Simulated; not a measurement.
Two states of RbVOF2

```
Rb O F V
1.0
     4.26096    0.05817   -0.02666
     0.05817    4.27173    0.07593
    -0.02666    0.07593    4.05623
Rb O F V
1 1 2 1
Cartesian
  0.0941 4.1691 0.1213
  1.9906 2.1643 4.0433
  0.0839 2.0969 2.1277
  2.2058 0.0812 1.9097
  2.0844 2.1800 1.9838
```

Single point with PBE, with U_eff = 5.41 eV on V d (all-electron-ortho-atomic projectors). Cutoff 420 eV, PAW datasets, 4×4×5 (shifted by 0, 0.5, 0.5 steps) k mesh, fermi-dirac filling (width 0.0235 eV).

State A: V5 along (0.04, -0.03, -1.00) (spinors with spin-orbit coupling). State B: V5 along (0.00, 0.05, 1.00) (spinors with spin-orbit coupling).

Problem. Which state is lower, and how do they differ?

Solution. State B is lower by 5.5 meV an atom at zero smearing. So small a gap isn't resolved on this mesh where a state is a metal.

| state | free energy (meV/atom) | largest moment in a small sphere (μB) | net moment (μB/cell) | gap on mesh (eV) | pressure (GPa) | largest force (eV/Å) |
| --- | --- | --- | --- | --- | --- | --- |
| A | 5.2 | 2.05 | 2.00 | metal | -1.4 | 1.06 |
| B | 0.0 | 1.76 | 2.00 | 0.68 | -3.3 | 0.87 |

Origin: a cell with a point defect, so it need not be a known compound. Caveats: an odd or shifted mesh can miss the band edges, so this level's true gap may be smaller; the SCF threshold is loose for a stress; another magnetic order, which this cell may not hold, can open a gap; the k mesh is coarse if the cell is a metal.

Timing: two timed runs behind this (inputs of 5 atoms) took 2.3 min of wall time each, on 2 threads (processor not recorded). The program was a development build.
